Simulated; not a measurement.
Input and command of a calculation (plane waves; scalar-relativistic PAW potentials unless the input names others):

```yaml
crystal:
  lattice:
    - [0.0, 5.3630536054, 5.3630536054]
    - [5.3630536054, 0.0, 5.3630536054]
    - [5.3630536054, 5.3630536054, 0.0]
  atoms:
    - { symbol: Cs, position: [0.5, 0.5, 0.5] }
    - { symbol: Cs, position: [0.25, 0.25, 0.25] }
    - { symbol: Cs, position: [0.75, 0.75, 0.75] }
    - { symbol: H, position: [0.0, 0.0, 0.0] }
basis:
  ecutwfc: 420
kpoints:
  mp_grid: { grid: [8, 8, 8] }
hamiltonian:
  xc: pbe
scf:
  occupations: { method: gaussian, width: 0.1 }
  max_iter: 2.5
output:
  forces: true
  eigenvalues: true
  stress: true
```

```bash
dft run input.yaml --threads 1 --pin off --max-ram 2560MiB --backend cpu --events-out ev --progress --plain --runs-dir out
```

Problem. What is wrong with this input?

Solution. The program refuses it, because of a value of the wrong type (scf.max_iter: not typed → 2.5). Without that key it is accepted.

Abridged log:
```
Error: YAML parse error: error: line 19 column 13: invalid u64
  --> <input>:19:13
   |
17 | scf:
18 |   occupations: { method: gaussian, width: 0.1 }
19 |   max_iter: 2.5
   |             ^ invalid u64
20 | output:
21 |   forces: true
   |
```